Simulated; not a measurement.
B3Sb2As, ordered on the zincblende lattice (I-4m2) with 6 atoms a cell, relaxed with r2SCAN. It is tetragonal, I-4m2 (No. 119); conventional cell a = 3.603 Å, c = 15.326 Å, 16.58 Å³ an atom. As has 4 B at 2.14 Å; B has 2 As at 2.14 Å and 2 Sb at 2.25 Å; Sb has 4 B at 2.24–2.25 Å; B has 4 Sb at 2.24 Å.

4 runs of a PAW code on this cell differ in the functional (and in the settings that go with it). Levels are in eV from each run's valence top; v1 is the last filled band, c1 the first empty one.

Run A, mean stress -1.4 GPa (compression positive):
```
point     v5     v3     v1    c1    c2    c3
    Γ  -3.15  -0.10   0.00  1.35  1.38  2.96
    X  -5.24  -4.93  -4.11  1.38  1.96  3.52
    P  -5.26  -4.64  -4.25  1.97  2.19  2.64
    N  -4.11  -1.94  -1.51  2.27  3.49  4.16
    M  -2.37  -2.00  -1.38  1.30  1.71  2.51
    S  -2.91  -2.46  -1.41  2.35  3.42  3.81
```

Run B, mean stress -1.5 GPa (compression positive):
```
point     v5     v3     v1    c1    c2    c3
    Γ  -3.21  -0.10   0.00  2.01  2.03  3.63
    X  -5.32  -5.01  -4.17  2.04  2.62  4.20
    P  -5.35  -4.71  -4.31  2.63  2.86  3.31
    N  -4.19  -1.97  -1.54  2.93  4.17  4.83
    M  -2.41  -2.04  -1.41  1.96  2.37  3.17
    S  -2.96  -2.50  -1.45  3.01  4.09  4.48
```

Run C, mean stress +1.6 GPa (compression positive):
```
point     v5     v3     v1    c1    c2    c3
    Γ  -2.86  -0.10   0.00  0.78  0.82  2.28
    X  -4.79  -4.49  -3.74  0.86  1.35  2.83
    P  -4.80  -4.23  -3.87  1.41  1.61  1.97
    N  -3.77  -1.77  -1.37  1.55  2.71  3.36
    M  -2.19  -1.84  -1.27  0.75  1.10  1.88
    S  -2.66  -2.26  -1.28  1.63  2.63  3.05
```

Run D, mean stress 0.0 GPa (compression positive):
```
point     v5     v3     v1    c1    c2    c3
    Γ  -3.05  -0.11   0.00  0.89  0.96  2.50
    X  -5.04  -4.74  -3.97  0.98  1.56  3.06
    P  -5.06  -4.48  -4.10  1.55  1.76  2.21
    N  -3.98  -1.89  -1.46  1.74  2.95  3.64
    M  -2.31  -1.97  -1.36  0.86  1.28  2.02
    S  -2.84  -2.41  -1.37  1.81  2.90  3.30
```

Q: Match the runs to PBE, r2SCAN, HSE06, PBE0.

A: A is HSE06, B is PBE0, C is PBE, D is r2SCAN. In order of the gap: PBE 0.72, r2SCAN 0.83, HSE06 1.27, PBE0 1.93 eV. The stress vanishes for r2SCAN, which relaxed the cell.

All values are calculated for a non-magnetic cell, which may be hypothetical.

No spin-orbit coupling is included; it can move band edges with weight on the heavy atoms by tenths of an eV.

The program warns that its thresholds are loose for a hybrid's stress.

Wall time of the runs with 6 atoms in the input: PBE band structure, 18 s; r2SCAN single point, 41 s; PBE relaxation, 98 s; r2SCAN relaxation, 2.8 min; PBE0 single point, 8.8 min; HSE06 single point, 10 min. They ran on 4 threads of AMD EPYC (Zen 3). Launch command: `dft run input.yaml --threads 4 --pin off --max-ram 6451MiB --backend cpu --events-out ev --progress --plain --runs-dir out`. This isn't a like-for-like benchmark. The hosts were shared, so the times are rough. The program was a development build.
